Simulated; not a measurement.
Two states of CuHg$_{2}$N$_{4}$Cl$_{4}$

```
CELL_PARAMETERS angstrom
4.23480 4.25256 0.02538
4.27202 -4.28978 0.07491
-0.10029 0.04954 -8.35916
ATOMIC_POSITIONS crystal
Hg 0.99210 0.99376 0.00775
Hg 0.01020 0.01828 0.48506
N 0.27182 0.74727 0.99951
N 0.24201 0.76692 0.47040
N 0.75211 0.26755 0.99604
N 0.77521 0.27703 0.48713
Cl 0.26865 0.22268 0.25822
Cl 0.24629 0.30287 0.73375
Cl 0.74438 0.70818 0.25214
Cl 0.75200 0.73093 0.75560
Cu 0.53416 0.97458 0.49243
```

Method: r2SCAN; PAW, plane waves to 500 eV, 3×3×2 (shifted by 0, 0, 0.5 steps) mesh, gaussian occupations (width 0.0195 eV), atoms fixed. The cell carries a charge of -1 e on a uniform background.

State A: N3 up, N4 down, N5 up, N6 up (collinear spin). State B: N3 up, N4 down, N5 down, N6 up (collinear spin).

Which state is lower, and how do they differ?

State A is lower by 1.9 meV an atom at zero smearing. So small a gap isn't resolved on this mesh where a state is a metal.

| state | free energy (meV/atom) | largest moment in a small sphere (μB) | net moment (μB/cell) | gap on mesh (eV) | pressure (GPa) | largest force (eV/Å) |
| --- | --- | --- | --- | --- | --- | --- |
| A | 0.0 | 2.13 | 6.00 | 0.03 (under the smearing) | n/a | 1.69 |
| B | 1.8 | 2.08 | 0.01 | 0.03 (under the smearing) | n/a | 1.86 |

Origin: a cell with a point defect, so it need not be a known compound. Caveats: the k mesh is coarse if the cell is a metal; atoms or cell far from equilibrium; charged cell with a uniform background.

Of two timed runs behind this (inputs of 11 atoms), the shorter needed 2.7 min of wall time and the longer 2.8 min, on 2 threads (processor not recorded). The program was a development build.
